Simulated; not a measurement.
This Be structure is the end of a relaxation. The cell was reached from a generator's guess, though it ends in a space group that the Crystallography Open Database lists for this formula.

Level of theory: DFT PBE, scalar-relativistic, plane waves, PAW. Cutoff 420 eV, Γ-centred mesh, Gaussian smearing, no spin polarisation.

```
Be
1.0
     2.26449    0.00000    0.00000
    -1.13225    1.96111    0.00000
     0.00000    0.00000    3.56140
Be
2
Cartesian
  0.0000 1.3074 0.8904
  1.1322 0.6537 2.6711
```

Energies count from the standard state of Be at the same level.

Question: Find its symmetry and describe it.

Answer: P6_3/mmc (No. 194), the hcp type. Conventional cell: a = 2.264 Å, c = 3.561 Å. Be is surrounded by 12 Be at 2.21–2.26 Å.

Question: How far does it lie from the standard state of Be?

Answer: 0.00 eV/atom. It is level with the standard state within the noise.

Question: Is it a metal?

Answer: Yes, bands cross the Fermi level on the 30×30×16 mesh, though with few states there, as in a semimetal.

The last run used a 30×30×16 mesh (in the run's order of axes) for its 2-atom cell and Gaussian smearing of 0.10 eV. The k mesh leaves some 4 meV/atom of noise in the energy of each metallic cell. A later test with randomly moved atoms came back to the same energy, though modes that don't fit the test's cell weren't probed.

Wall times, where recorded: PBE single point (8 atoms), 3.8 s; PBE cell relaxation (2 runs, 2 to 8 atoms), 19 to 41 s each. They ran on one thread of Arm Neoverse N1. Launch command: `dft run input.yaml --threads 1 --pin off --max-ram 2560MiB --backend cpu --events-out ev --progress --plain --runs-dir out`. Each time covers all that its run computed. The hosts were shared, and the program was a development build.
